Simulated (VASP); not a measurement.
# CdO (Pm-3m) in VASP: further runs, part 2 of 2

VASP 6.6.1. Earlier steps stand in the parts before.

## (3) Relaxation of cell and atoms, PBE, target pressure 18 GPa, at which the enthalpy is minimised

This run uses another cell than the first one, of 10.32 Å³/atom, 1.164 times its volume.

Contents of INCAR:

```
PREC = Accurate
ENCUT = 520
EDIFF = 1E-7
ISMEAR = 0
SIGMA = 0.1
LREAL = False
LASPH = True
NELM = 60
ALGO = Fast
ISIF = 3
LWAVE = False
LCHARG = False
GGA = PE
IBRION = 2
NSW = 80
EDIFFG = -0.002
PSTRESS = 180.0
```

Contents of KPOINTS:

```
Automatic mesh
0
Gamma
  20 20 20
```

Contents of POSCAR:

```
CdO                                     
1.0
    2.7429661155      0.0000000000     -0.0000000000
   -0.0000000000      2.7429661155      0.0000000000
   -0.0000000000      0.0000000000      2.7429661155
  Cd              O             
     1     1
Direct
     0.0000000000000000    0.0000000000000000    0.0000000000000000
     0.5000000000000000    0.5000000000000000    0.5000000000000000
```

Potentials or basis: VASP PAW PBE potentials, release 64 (Cd, O).

The run is started by

```
cat potpaw_PBE.64/Cd/POTCAR potpaw_PBE.64/O/POTCAR > POTCAR
mpirun -np 1 vasp_std > vasp.out
```

OUTCAR:

```text
PREC = Accurate
   ENCUT = 520
   EDIFF = 1E-7
   ISMEAR = 0
   LREAL = False
   LASPH = True
   NELM = 60
   ISIF = 3
   GGA = PE
   IBRION = 2
   NSW = 80
   EDIFFG = -0.002
   PSTRESS = 180.0

 ion  position               nearest neighbor table
   1  0.000  0.000  0.000-   2 2.38   2 2.38   2 2.38   2 2.38   2 2.38   2 2.38   2 2.38   2 2.38

   2  0.500  0.500  0.500-   1 2.38   1 2.38   1 2.38   1 2.38   1 2.38   1 2.38   1 2.38   1 2.38

  LATTYP: Found a simple cubic cell.
 ALAT       =     2.7429661155

  Lattice vectors:

 A1 = (   2.7429661155,   0.0000000000,   0.0000000000)
 A2 = (   0.0000000000,   2.7429661155,   0.0000000000)
 A3 = (   0.0000000000,   0.0000000000,   2.7429661155)

Analysis of symmetry for initial positions (statically):
=====================================================================
 Subroutine PRICEL returns:
 Original cell was already a primitive cell.

 Routine SETGRP: Setting up the symmetry group for a
 simple cubic supercell.

 Subroutine GETGRP returns: Found 48 space group operations
 (whereof 48 operations were pure point group operations)
 out of a pool of 48 trial point group operations.

The static configuration has the point symmetry O_h .

Analysis of symmetry for dynamics (positions and initial velocities):
=====================================================================
 Subroutine PRICEL returns:
 Original cell was already a primitive cell.

 Routine SETGRP: Setting up the symmetry group for a
 simple cubic supercell.

 Subroutine GETGRP returns: Found 48 space group operations
 (whereof 48 operations were pure point group operations)
 out of a pool of 48 trial point group operations.

The dynamic configuration has the point symmetry O_h .

 Subroutine INISYM returns: Found 48 space group operations
 (whereof 48 operations are pure point group operations),
 and found     1 'primitive' translations

----------------------------------------------------------------------------------------

                                     Primitive cell
[... 114 lines left out ...]
  Thomas-Fermi vector in A             =   2.666817
   LORBIT       =      0    0 simple, 1 ext, 2 COOP (PROOUT), +10 PAW based schemes
   GGA     = PE    functional components
   LHFCALC =     F    Hartree Fock is set to
   AEXX    =    0.0000 exact exchange contribution
   IVDW    =     0    specifies the selected vdW correction
   LEPSILON=     F    determine dielectric tensor
   LRPA    =     F    only Hartree local field effects (RPA)
 conjugate gradient relaxation of ions
 non-spin polarized calculation
 RMM-DIIS sequential band-by-band and
 Gauss-broadening in eV      SIGMA  =   0.10
  energy-cutoff  :      520.00
  volume of cell :       20.64
 maximum number of plane-waves:       587
   NGX = 11   NGY = 11   NGZ = 11

--------------------------------------- Ionic step        1  -------------------------------------------

 number of electron      17.9999991 magnetization

 Free energy of the ion-electron system (eV)
  ---------------------------------------------------
  ext. energy  EPLUGINS =         0.00000000
  ---------------------------------------------------
  free energy    TOTEN  =        -6.38542164 eV

  energy without entropy =       -6.38485326  energy(sigma->0) =       -6.38513745

 E-fermi :   4.3875     XC(G=0): -13.1940

 val. band max:        4.3503610913   @ k =   0.5000   0.0000   0.0000
 cond. band min:       4.6015031120   @ k =   0.0500   0.0500   0.0500
 fundamental gap:      0.2511420207
 Fermi energy:         4.3874959939

 k-point     1 :       0.0000    0.0000    0.0000
  band No.  band energies     occupation
      1     -14.3228      2.00000
      2      -4.6412      2.00000
      3      -4.6412      2.00000
      4      -2.3031      2.00000
      5      -2.3031      2.00000
      6      -2.3031      2.00000
      7       2.7803      2.00000
      8       2.7803      2.00000
      9       2.7803      2.00000
     10       3.5233      2.00000
     11      19.7168      0.00000
     12      19.7168      0.00000
     13      22.8193      0.00000
[... 477 lines left out ...]
  energy  without entropy=       -6.8072975300  energy(sigma->0) =       -6.80773336

  enthalpy is  TOTEN    =        -4.2352549148 eV   P V=        2.5729142811

[... ionic steps 4 to 15 ...]

--------------------------------------- Ionic step       16  -------------------------------------------

 number of electron      18.0000028 magnetization

------------------------ aborting loop because EDIFF is reached ----------------------------------------
[... 71 lines left out ...]
--------------------------------------- Ionic step       18  -------------------------------------------

 number of electron      18.0000028 magnetization

 Free energy of the ion-electron system (eV)
  ---------------------------------------------------
  ext. energy  EPLUGINS =         0.00000000
  ---------------------------------------------------
  free energy    TOTEN  =        -6.79934873 eV

  energy without entropy =       -6.79849049  energy(sigma->0) =       -6.79891961

 E-fermi :   3.3272     XC(G=0): -12.5873

 val. band max:        3.3068648499   @ k =   0.0500   0.0500   0.0500
 cond. band min:       3.3652523243   @ k =   0.1000   0.0000   0.0000
 fundamental gap:      0.0583874745
 Fermi energy:         3.3272086052

 k-point     1 :       0.0000    0.0000    0.0000
  band No.  band energies     occupation
      1     -14.5511      2.00000
      2      -5.2416      2.00000
      3      -5.2416      2.00000
      4      -3.3389      2.00000
      5      -3.3389      2.00000
      6      -3.3389      2.00000
      7       2.0308      2.00000
      8       2.0308      2.00000
      9       2.0308      2.00000
     10       2.0427      2.00000
     11      18.0209      0.00000
     12      18.0209      0.00000
     13      20.4008      0.00000
[... 401 lines left out ...]
  energy  without entropy=       -6.7984904929  energy(sigma->0) =       -6.79891961

  enthalpy is  TOTEN    =        -4.2354477500 eV   P V=        2.5639009755

 reached required accuracy - stopping structural energy minimisation
```

Wall time 7.2 min (1 thread of Intel Xeon Platinum 8259CL at 2.50GHz (Skylake/Cascade Lake), shared host); peak memory 0.21 GiB.

What came out:

```
Free energy                                            : -6.7993 eV
Relaxed volume                                         : 11.41 Å³/atom
Relaxed cell                                           : a = 2.836 Å, b = 2.836 Å, c = 2.836 Å, α = 90.00°, β = 90.00°, γ = 90.00°
Space group after relaxing (to 0.05 Å)                 : Pm-3m (No. 221)
Energy change on relaxing (the enthalpy is what falls) : -207.0 meV/atom
Ionic steps                                            : 18
Pressure after relaxing                                : 18.0 GPa
Band gap on the k mesh                                 : none (metal or under the smearing width)
```

The path:
| step | energy change (eV) | largest force (eV/Å) | pressure (GPa) | volume (Å³) |
| --- | --- | --- | --- | --- |
| 1 | 0.0000 | 0.0000 | 45.01 | 20.64 |
| 2 | -0.5197 | 0.0000 | -5.42 | 26.28 |
| 3 | -0.4227 | 0.0000 | 17.26 | 22.90 |
| 4 | -0.4152 | 0.0000 | 17.90 | 22.83 |
| 5 | -0.4100 | 0.0000 | 18.33 | 22.79 |
| 6 | -0.4101 | 0.0000 | 18.32 | 22.79 |
| 7 | -0.4104 | 0.0000 | 18.30 | 22.79 |
| 8 | -0.4104 | 0.0000 | 18.30 | 22.79 |
| 9 | -0.4105 | 0.0000 | 18.30 | 22.79 |
| 10 | -0.4105 | 0.0000 | 18.30 | 22.79 |
| 11 | -0.4105 | 0.0000 | 18.30 | 22.79 |
| 12 | -0.4106 | 0.0000 | 18.30 | 22.79 |
| 13 | -0.4107 | 0.0000 | 18.27 | 22.79 |
| 14 | -0.4109 | 0.0000 | 18.25 | 22.79 |
| 15 | -0.4114 | 0.0000 | 18.22 | 22.80 |
| 16 | -0.4124 | 0.0000 | 18.13 | 22.81 |
| 17 | -0.4143 | 0.0000 | 17.97 | 22.82 |
| 18 | -0.4139 | 0.0000 | 18.00 | 22.82 |

Final structure:
```
Cd O
1.0
     2.83648    0.00000    0.00000
     0.00000    2.83648    0.00000
     0.00000    0.00000    2.83648
Cd O
1 1
Cartesian
  0.0000 0.0000 0.0000
  1.4182 1.4182 1.4182
```

Caveat: the cell is relaxed towards a set pressure, so the enthalpy falls and the energy may rise.

## (4) Relaxation of cell and atoms, PBE, target pressure 18 GPa, at which the enthalpy is minimised

This run uses another cell than the first one, of 11.41 Å³/atom, 1.287 times its volume.

INCAR is that of step 3.

KPOINTS is that of step 3.

Contents of POSCAR:

```
CdO                                     
1.0
    2.8364803217     -0.0000000000     -0.0000000000
   -0.0000000000      2.8364803217     -0.0000000000
   -0.0000000000      0.0000000000      2.8364803217
  Cd              O             
     1     1
Direct
     0.0000000000000000    0.0000000000000000    0.0000000000000000
     0.5000000000000000    0.5000000000000000    0.5000000000000000
```

The run is started by

```
cat potpaw_PBE.64/Cd/POTCAR potpaw_PBE.64/O/POTCAR > POTCAR
mpirun -np 1 vasp_std > vasp.out
```

It took 2.3 min on 1 thread of Intel Xeon Platinum 8259CL at 2.50GHz (Skylake/Cascade Lake), shared host; peak memory 0.22 GiB.

It converged, with:

```
Free energy                                            : -6.8059 eV
Relaxed volume                                         : 11.42 Å³/atom
Relaxed cell                                           : a = 2.838 Å, b = 2.838 Å, c = 2.838 Å, α = 90.00°, β = 90.00°, γ = 90.00°
Space group after relaxing (to 0.05 Å)                 : Pm-3m (No. 221)
Energy change on relaxing (the enthalpy is what falls) : -1.5 meV/atom
Ionic steps                                            : 3
Pressure after relaxing                                : 18.0 GPa
Band gap on the k mesh                                 : none (metal or under the smearing width)
```

The path:
```
step  energy change (eV)  largest force (eV/Å)  pressure (GPa)  volume (Å³)
   1              0.0000                0.0000           18.25        22.82
   2             -0.0066                0.0000           17.71        22.88
   3             -0.0030                0.0000           18.00        22.85
```

Final structure:
```
Cd O
1.0
     2.83758    0.00000    0.00000
     0.00000    2.83758    0.00000
     0.00000    0.00000    2.83758
Cd O
1 1
Direct
  0.00000 0.00000 0.00000
  0.50000 0.50000 0.50000
```

Levels at points of the mesh, in eV from the Fermi level:
| k point | band 5 | band 6 | band 7 | band 8 | band 9 | band 10 | band 11 | band 12 | band 13 |
| --- | --- | --- | --- | --- | --- | --- | --- | --- | --- |
| (0.00, 0.00, 0.00) | -6.67 | -6.67 | -1.29 | -1.29 | -1.29 | -1.29 | 14.69 | 14.69 | 17.06 |
| (0.50, 0.00, 0.00) | -7.53 | -6.61 | -4.50 | -0.03 | -0.03 | 4.61 | 6.15 | 14.84 | 15.46 |
| (0.50, 0.50, 0.00) | -7.12 | -6.20 | -4.32 | -4.32 | -0.49 | 3.64 | 9.43 | 9.43 | 15.22 |
| (0.50, 0.50, 0.50) | -6.16 | -6.16 | -0.89 | -0.89 | -0.89 | 5.80 | 5.80 | 5.80 | 10.49 |

Caveat: the cell is relaxed towards a set pressure, so the enthalpy falls and the energy may rise.

## (5) Relaxation of cell and atoms, PBE, target pressure 0.0001 GPa, at which the enthalpy is minimised

This run uses another cell than the first one, of 11.42 Å³/atom, 1.288 times its volume.

Changes to INCAR since step 4:

```diff
@@ -16,2 +16,2 @@
 EDIFFG = -0.002
-PSTRESS = 180.0
+PSTRESS = 0.001
```

KPOINTS is that of step 4.

Contents of POSCAR:

```
CdO                                     
1.0
    2.8375773699      0.0000000000      0.0000000000
    0.0000000000      2.8375773699      0.0000000000
   -0.0000000000      0.0000000000      2.8375773699
  Cd              O             
     1     1
Direct
     0.0000000000000000    0.0000000000000000    0.0000000000000000
     0.5000000000000000    0.5000000000000000    0.5000000000000000
```

The run is started by

```
cat potpaw_PBE.64/Cd/POTCAR potpaw_PBE.64/O/POTCAR > POTCAR
mpirun -np 1 vasp_std > vasp.out
```

It took 6.7 min on 1 thread of Intel Xeon Platinum 8259CL at 2.50GHz (Skylake/Cascade Lake), shared host; peak memory 0.23 GiB.

Results (log left out):

| Item | Value |
| --- | --- |
| Free energy | -6.9355 eV |
| Relaxed volume | 12.70 Å³/atom |
| Relaxed cell | a = 2.939 Å, b = 2.939 Å, c = 2.939 Å, α = 90.00°, β = 90.00°, γ = 90.00° |
| Space group after relaxing (to 0.05 Å) | Pm-3m (No. 221) |
| Energy change on relaxing (the enthalpy is what falls) | -64.8 meV/atom |
| Ionic steps | 16 |
| Pressure after relaxing | 0.0 GPa |
| Band gap on the k mesh | none (metal or under the smearing width) |

Step by step:
```csv
step,energy change (eV),largest force (eV/Å),pressure (GPa),volume (Å³)
1,0.0000,0.0000,18.00,22.85
2,-0.0732,0.0000,-8.60,27.36
3,-0.1296,0.0000,-0.04,25.40
4,-0.1295,0.0000,0.25,25.35
5,-0.1295,0.0000,0.24,25.35
6,-0.1295,0.0000,0.22,25.35
7,-0.1295,0.0000,0.22,25.35
8,-0.1295,0.0000,0.22,25.35
9,-0.1295,0.0000,0.22,25.35
10,-0.1295,0.0000,0.22,25.35
11,-0.1295,0.0000,0.23,25.35
12,-0.1295,0.0000,0.21,25.35
13,-0.1295,0.0000,0.19,25.35
14,-0.1295,0.0000,0.16,25.36
15,-0.1296,0.0000,0.10,25.37
16,-0.1296,0.0000,-0.01,25.39
```

Final structure:
```xyz
2
Lattice="2.9393 0.0000 0.0000 0.0000 2.9393 0.0000 0.0000 0.0000 2.9393" Properties=species:S:1:pos:R:3 pbc="T T T"
Cd    0.0000    0.0000    0.0000
O     1.4696    1.4696    1.4696
```

Levels at points of the mesh, in eV from the Fermi level:
```tsv
k point	band 7	band 8	band 9	band 10	band 11	band 12
(0.00, 0.00, 0.00)	-1.65	-1.04	-1.04	-1.04	14.02	14.02
(0.50, 0.00, 0.00)	-4.37	-0.03	-0.03	4.18	5.37	14.58
(0.50, 0.50, 0.00)	-3.70	-3.70	-0.33	3.11	8.68	8.68
(0.50, 0.50, 0.50)	-0.92	-0.92	-0.92	5.62	5.62	5.62
```

Caveat: the cell is relaxed towards a set pressure, so the enthalpy falls and the energy may rise.

## (6) Overview

| cell | target pressure | gap on the mesh (eV) | pressure (GPa) |
| --- | --- | --- | --- |
| relaxed to 112.5 GPa | 112.5 GPa | none | 112.5 |
| relaxed to 18 GPa | 18 GPa | none | 18.0 |
| relaxed to 0.0001 GPa | 0.0001 GPa | none | 0.0 |

Alike in all rows: task relaxation of cell and atoms; level PBE; potentials or basis VASP PAW PBE potentials, release 64 (Cd, O); no spin polarisation; k mesh 20 × 20 × 20; cutoff (eV) 520; smearing gaussian 0.1 eV.

Caveats: the cell is relaxed towards a set pressure, so the enthalpy falls and the energy may rise.

Total energies depend on the potentials used, so only differences within one code and one set of settings carry meaning.
